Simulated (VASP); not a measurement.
## C on the N site in AlN

How easily does C on the N site form in AlN? The host is relaxed first, then a supercell is run with and without the defect. The start is a cell from a database of measured crystal structures.

Method: PBE; plane waves and PAW (Al, N), in the first sound run; inputs show where later runs differ, in VASP 6.6.1.

The database entry behind the starting cell differs from later determinations by our own check (inner coordinate u about 0.002 short), so it need not match the best structure at ambient conditions.

## Step 1: The host crystal

The structure is hexagonal, space group P6_3mc (No. 186). The conventional cell has a = 3.113 Å, b = 3.113 Å, c = 4.981 Å, α = 90.00°, β = 90.00°, γ = 120.00°. Nearest to Al lie 4 N at 1.89 Å. Nearest to N lie 4 Al at 1.89 Å. Farther neighbours and most contacts between anions are not listed.

## Step 2: The host at zero pressure

The later steps need the crystal at this functional's own lattice; a raised cutoff keeps the stress reliable while the cell changes.

File INCAR:

```
SYSTEM = AlN
PREC = Accurate
ENCUT = 520
EDIFF = 1E-06
NELM = 120
ISMEAR = 0
SIGMA = 0.05
LREAL = .FALSE.
ALGO = Normal
GGA = PE
NBANDS = 14
LORBIT = 11
LWAVE = .FALSE.
LCHARG = .FALSE.
IBRION = 2
NSW = 40
ISIF = 3
EDIFFG = -0.02
POTIM = 0.4
```

File POSCAR:

```
AlN
1.0
    3.1130000000      0.0000000000      0.0000000000
   -1.5565000000      2.6959370820      0.0000000000
    0.0000000000      0.0000000000      4.9810000000
Al N
2 2
Direct
    0.6666666667      0.3333333333      0.5000000000
    0.3333333333      0.6666666667      0.0000000000
    0.6666666667      0.3333333333      0.8800000000
    0.3333333333      0.6666666667      0.3800000000
```

File KPOINTS:

```
Automatic mesh
0
Gamma
5 5 3
0 0 0
```

The projector-augmented-wave data sets are Al and N (PBE family, release 64).

On the command line:

```sh
export OMP_NUM_THREADS=5
mpirun -np 1 vasp_std
```

Log:

```text
[banner, memory and clock lines left out]
running    1 mpi-ranks, on    1 nodes
 distrk:  each k-point on    1 cores,    1 groups
 distr:  one band on    1 cores,    1 groups
 Offloading initialized ...    1 GPUs detected
 POSCAR found type information on POSCAR AlN
 POSCAR found :  2 types and       4 ions
 LDA part: xc-table for (Slater+PW92), standard interpolation
 POSCAR, INCAR and KPOINTS ok, starting setup
 FFT: planning ... GRIDC
 FFT: planning ... GRID_SOFT
 FFT: planning ... GRID
 WAVECAR not read
 entering main loop
       N       E                     dE             d eps       ncg     rms          rms(c)
DAV:   1     0.470453730017E+02    0.47045E+02   -0.75017E+03   280   0.103E+03
DAV:   2    -0.309556872858E+02   -0.78001E+02   -0.71755E+02   384   0.202E+02
DAV:   3    -0.344921640825E+02   -0.35365E+01   -0.35241E+01   382   0.461E+01
DAV:   4    -0.345165196626E+02   -0.24356E-01   -0.24353E-01   310   0.446E+00
DAV:   5    -0.345168637363E+02   -0.34407E-03   -0.34405E-03   388   0.532E-01    0.122E+01
DAV:   6    -0.297537918665E+02    0.47631E+01   -0.13242E+01   340   0.271E+01    0.421E+00
DAV:   7    -0.297746614648E+02   -0.20870E-01   -0.68644E-01   304   0.621E+00    0.293E+00
DAV:   8    -0.297677184230E+02    0.69430E-02   -0.66873E-02   310   0.255E+00    0.535E-01
DAV:   9    -0.297627676027E+02    0.49508E-02   -0.16129E-02   376   0.936E-01    0.244E-01
DAV:  10    -0.297633743212E+02   -0.60672E-03   -0.22825E-03   334   0.330E-01    0.127E-01
DAV:  11    -0.297632973152E+02    0.77006E-04   -0.19794E-04   364   0.109E-01    0.323E-02
DAV:  12    -0.297632999671E+02   -0.26519E-05   -0.10700E-05   346   0.296E-02    0.787E-03
DAV:  13    -0.297632998589E+02    0.10818E-06   -0.42963E-06   376   0.160E-02
   1 F= -.29763300E+02 E0= -.29763300E+02  d E =-.297633E+02
 curvature:   0.00 expect dE= 0.000E+00 dE for cont linesearch  0.000E+00
 trial: gam= 0.00000 g(F)=  0.269E-02 g(S)=  0.246E-01 ort = 0.000E+00 (trialstep = 0.100E+01)
 search vector abs. value=  0.273E-01
 bond charge predicted
       N       E                     dE             d eps       ncg     rms          rms(c)
DAV:   1    -0.298005396759E+02   -0.37240E-01   -0.89950E-01   310   0.791E+00    0.116E+00
DAV:   2    -0.297704718146E+02    0.30068E-01   -0.81960E-02   346   0.224E+00    0.311E-01
DAV:   3    -0.297699808838E+02    0.49093E-03   -0.57381E-03   340   0.588E-01    0.114E-01
DAV:   4    -0.297697286920E+02    0.25219E-03   -0.34004E-04   346   0.158E-01    0.524E-02
DAV:   5    -0.297696791599E+02    0.49532E-04   -0.76767E-05   352   0.683E-02    0.201E-02
DAV:   6    -0.297696778605E+02    0.12994E-05   -0.41275E-06   328   0.184E-02    0.877E-03
DAV:   7    -0.297696774120E+02    0.44850E-06   -0.13775E-06   200   0.876E-03
   2 F= -.29769677E+02 E0= -.29769677E+02  d E =-.637755E-02
 trial-energy change:   -0.006378  1 .order   -0.006771   -0.027288    0.013746
 step:   0.6520(harm=  0.6650)  dis= 0.00332  next Energy=   -29.772086 (dE=-0.879E-02)
 bond charge predicted
       N       E                     dE             d eps       ncg     rms          rms(c)
DAV:   1    -0.297757792115E+02   -0.61014E-02   -0.10938E-01   310   0.278E+00    0.404E-01
DAV:   2    -0.297721591504E+02    0.36201E-02   -0.98050E-03   346   0.772E-01    0.110E-01
DAV:   3    -0.297720945270E+02    0.64623E-04   -0.69936E-04   340   0.207E-01    0.397E-02
DAV:   4    -0.297720651113E+02    0.29416E-04   -0.38819E-05   352   0.538E-02    0.188E-02
DAV:   5    -0.297720603560E+02    0.47554E-05   -0.90357E-06   364   0.237E-02    0.728E-03
DAV:   6    -0.297720605377E+02   -0.18167E-06   -0.49437E-07   212   0.660E-03
   3 F= -.29772061E+02 E0= -.29772061E+02  d E =-.876068E-02
 curvature:  -0.33 expect dE=-0.758E-05 dE for cont linesearch -0.231E-06
 trial: gam=-0.00422 g(F)=  0.872E-05 g(S)=  0.141E-04 ort = 0.138E-03 (trialstep = 0.930E+00)
 search vector abs. value=  0.221E-04
 reached required accuracy - stopping structural energy minimisation
```

The job ended after 31 s (1 × NVIDIA H100 80GB HBM3, 81559 MiB with 1 MPI rank of AMD EPYC 7R13 (Zen 3), card shared with another run, shared host; peak memory 1.7 GiB).

Lines that name or quote the potential files are left out of all logs, and their timing lines are given in words.

OUTCAR, selected parts (step 2):

```text
ion  position               nearest neighbor table
   1  0.667  0.333  0.500-   3 1.89   4 1.89   4 1.89   4 1.89   2 3.07   2 3.07   2 3.07   2 3.07
                             2 3.07   2 3.07
   2  0.333  0.667  0.000-   4 1.89   3 1.89   3 1.89   3 1.89   1 3.07   1 3.07   1 3.07   1 3.07
                             1 3.07   1 3.07
   3  0.667  0.333  0.880-   1 1.89   2 1.89   2 1.89   2 1.89
   4  0.333  0.667  0.380-   2 1.89   1 1.89   1 1.89   1 1.89

  LATTYP: Found a hexagonal cell.
 ALAT       =     3.1130000000
 C/A-ratio  =     1.6000642467

 Subroutine GETGRP returns: Found 12 space group operations
 (whereof  6 operations were pure point group operations)

The static configuration has the point symmetry C_3v.
 The point group associated with its full space group is C_6v.

 Found     10 irreducible k-points:

   k-points           NKPTS =     10   k-points in BZ     NKDIM =     10   number of bands    NBANDS=     14

   dimension x,y,z NGX =    24 NGY =   24 NGZ =   40
   dimension x,y,z NGXF=    48 NGYF=   48 NGZF=   80

   ENCUT  =  520.0 eV  38.22 Ry    6.18 a.u.   5.79  5.79  9.26*2*pi/ulx,y,z

   NELECT =      16.0000    total number of electrons

 k-points in reciprocal lattice and weights: Automatic mesh
   0.00000000  0.00000000  0.00000000       0.013
   0.20000000  0.00000000  0.00000000       0.080
   0.40000000  0.00000000  0.00000000       0.080
   0.20000000  0.20000000  0.00000000       0.080
   0.40000000  0.20000000  0.00000000       0.080
   0.00000000  0.00000000  0.33333333       0.027
   0.20000000  0.00000000  0.33333333       0.160
   0.40000000  0.00000000  0.33333333       0.160
   0.20000000  0.20000000  0.33333333       0.160
   0.40000000  0.20000000  0.33333333       0.160

 average (electrostatic) potential at core
       1 -71.9083       2 -71.9083       3 -60.1252       4 -60.1252

 E-fermi :   6.2290

 k-point     1 :       0.0000    0.0000    0.0000
  band No.  band energies     occupation
    ...
      4       5.1405      2.00000
      5       5.1405      2.00000
      6       5.7818      2.00000
      7       5.7818      2.00000
      8       5.9771      2.00000
      9      10.0364      0.00000
     10      12.5070      0.00000
     11      16.4442      0.00000
     12      17.0229      0.00000
     13      17.0229      0.00000
    ...

 k-point     2 :       0.2000    0.0000    0.0000
  band No.  band energies     occupation
    ...
      4       3.2693      2.00000
      5       4.1088      2.00000
      6       4.6297      2.00000
      7       5.6548      2.00000
      8       5.7214      2.00000
      9      11.6560      0.00000
     10      13.6829      0.00000
     11      14.5918      0.00000
     12      15.6032      0.00000
     13      17.8606      0.00000
    ...

 k-point     3 :       0.4000    0.0000    0.0000
  band No.  band energies     occupation
    ...
      4       2.1029      2.00000
      5       2.2312      2.00000
      6       4.0195      2.00000
      7       4.6878      2.00000
      8       5.3540      2.00000
      9      11.9177      0.00000
     10      12.0693      0.00000
     11      13.9361      0.00000
     12      16.1267      0.00000
     13      16.9634      0.00000
    ...

  Total        0.0194315      0.0194315     -0.0265632      0.0000000      0.0000000      0.0000000
  in kB        0.7322304      0.7322304     -1.0009727      0.0000000      0.0000000      0.0000000
  external PRESSURE =       0.1544961 kB  Pullay stress =       0.0000000 kB

  energy-cutoff  :      520.00
  volume of cell :       42.52
      direct lattice vectors                 reciprocal lattice vectors
     3.127950824  0.000000000 -0.000000000     0.319698121  0.184577796 -0.000000000
    -1.563975412  2.708884875  0.000000000    -0.000000000  0.369155592  0.000000000
     0.000000000  0.000000000  5.017859926     0.000000000  0.000000000  0.199288146

 POSITION                                       TOTAL-FORCE (eV/Angst)
 -----------------------------------------------------------------------------------
      1.56398      0.90296      2.50557         0.000000     -0.000000     -0.007517
     -0.00000      1.80592      5.01450        -0.000000      0.000000     -0.007517
      1.56398      0.90296      4.41908         0.000000      0.000000      0.007517
     -0.00000      1.80592      1.91015        -0.000000     -0.000000      0.007517
 -----------------------------------------------------------------------------------
    total drift:                               -0.000000     -0.000000      0.000796

  FREE ENERGIE OF THE ION-ELECTRON SYSTEM (eV)
  ---------------------------------------------------
  free  energy   TOTEN  =       -29.7720605377 eV

  energy  without entropy=      -29.7720605377  energy(sigma->0) =      -29.77206054

 reached required accuracy - stopping structural energy minimisation

 total charge
# of ion       s       p       d       tot
------------------------------------------
    1        0.366   0.431   0.000   0.797
    2        0.366   0.431   0.000   0.797
    3        1.222   2.628   0.000   3.850
    4        1.222   2.628   0.000   3.850
--------------------------------------------------
tot          3.174   6.119   0.000   9.293

[... 3 further parts left out ...]
```

CONTCAR:

```
AlN
    1.000000000000000
     3.1279508239173053    0.0000000000000000   -0.0000000000000000
    -1.5639754119586526    2.7088848753201686    0.0000000000000000
     0.0000000000000000    0.0000000000000000    5.0178599263757917
  Al              N
     2     2
Direct
     0.6666666667000030    0.3333333332999970    0.4993296511187048
     0.3333333332999970    0.6666666667000030    0.9993296511187048
     0.6666666667000030    0.3333333332999970    0.8806703488812978
     0.3333333332999970    0.6666666667000030    0.3806703488812978
```

The gap is read on the k-mesh alone, so it is an upper bound where the band edges lie off the mesh. The run keeps the 12 symmetry operations of its start, so it cannot find a distortion of lower symmetry.

The steps of the relaxation:

```tsv
step	energy less that of the first step (eV)	largest force (eV/Å)	pressure (GPa)	volume (Å³)
1	0.0000	0.1319	3.45	41.80
2	-0.0064	0.0502	-1.72	42.90
3	-0.0088	0.0075	0.02	42.52
```

```tsv
conventional cell, symmetrised	before	after	change
a (Å)	3.113	3.128	+0.5 %
b (Å)	3.113	3.128	+0.5 %
c (Å)	4.981	5.018	+0.7 %
volume (Å³/atom)	10.45	10.63	+1.7 %
```

The relaxed structure:

```xyz
4
Lattice="3.1280 0.0000 0.0000 -1.5640 2.7089 0.0000 0.0000 0.0000 5.0179" Properties=species:S:1:pos:R:3 pbc="T T T"
Al    1.5640    0.9030    2.5056
Al    0.0000    1.8059   -0.0034
N     1.5640    0.9030    4.4191
N     0.0000    1.8059    1.9102
```

A gap read on the k-mesh alone can miss the band edges.

This step gave:

```
electronic cycles                               : 26
electrons                                       : 16
free energy (TOTEN)                             : -29.77 eV
Fermi energy                                    : 6.229 eV
labelled metallic, from the levels on this mesh : no
gap on the k-mesh                               : 4.059 eV
least direct gap on the k-mesh                  : 4.059 eV
```

The run ended after 3 ionic steps, 0.009 eV below its first step, once forces and stress met EDIFFG = -0.02.

[end of part 1 of 16]

[Lines on the potential files, build, host, timing and source positions are cut from VASP's logs without a mark.]

[Logs are printed without paths, hosts, clocks, repeated set-up lines and the standing remarks that a program may print on its own settings, such as how far it seeks lower states.]

[Hosts, paths, dates, database ids (printed as entryN), source tags and the programs' standing remarks are cut or masked in the printed files.]

[In band tables of VASP the shares of atoms and orbitals are scaled to a sum of 1 inside the atoms' spheres.]

[Runs that stopped without an error message from VASP are left out.]
